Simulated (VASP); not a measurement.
# SiO₂: electric field gradients, by functional and GGA

SiO₂, P4_2/mnm (no. 136), 6 atoms in the cell.

| Functional | GGA | LASPH | Vzz of O (V/Å²) | Vzz of Si (V/Å²) | Time (s) |
|---|---|---|---|---|---|
| LDA | CA | T | -110.21 | 23.89 | 6.9 |
| PBE | PE | T | -113.39 | 23.74 | 8.2 |
| PBEsol | PS | T | -110.42 | 23.45 | 8.4 |
| RPBE | RP | T | -114.46 | 23.70 | 8.7 |
| r2SCAN | default | T | -113.69 | 24.01 | 44 |
| SCAN | default | T | -113.90 | 23.92 | 42 |
| TPSS | default | T | -110.08 | 23.24 | 46 |
| PBE | PE | F | -112.39 | 23.75 | 7.3 |

## Input of the first row

INCAR:
```
  ALGO = Normal
  EDIFF = 1E-7
  ENCUT = 600
  GGA = CA
  ISMEAR = 0
  KPAR = 4
  LASPH = T
  LCHARG = F
  LEFG = T
  LREAL = F
  LWAVE = F
  NELM = 120
  PREC = Accurate
  QUAD_EFG = 0 -25.58
  SIGMA = 0.02
```

KPOINTS:
```
k-points
0
Gamma
  6 6 9
```

POSCAR:
```
SiO2
1.0
    4.2331690000      0.0000000000      0.0000000000
    0.0000000000      4.2331690000      0.0000000000
    0.0000000000      0.0000000000      2.6934950000
Si O
2 4
Direct
    0.0000000000      0.0000000000      0.0000000000
    0.5000000000      0.5000000000      0.5000000000
    0.8068390000      0.1931610000      0.5000000000
    0.3068390000      0.3068390000      0.0000000000
    0.1931610000      0.8068390000      0.5000000000
    0.6931610000      0.6931610000      0.0000000000
```

Commands:
```
cat potpaw_LDA.64/Si/POTCAR potpaw_LDA.64/O/POTCAR > POTCAR
mpirun -np 4 vasp_std > vasp.out
```

Changes of the last row against the first:
```
- GGA = CA
- LASPH = True
+ GGA = PE
+ LASPH = False
- cat potpaw_LDA.64/Si/POTCAR potpaw_LDA.64/O/POTCAR > POTCAR
+ cat potpaw_PBE.64/Si/POTCAR potpaw_PBE.64/O/POTCAR > POTCAR
```

VASP 6.6.1 took 6.9 s on 4 cores (AMD EPYC 9R45 (Zen 5)), a shared host.
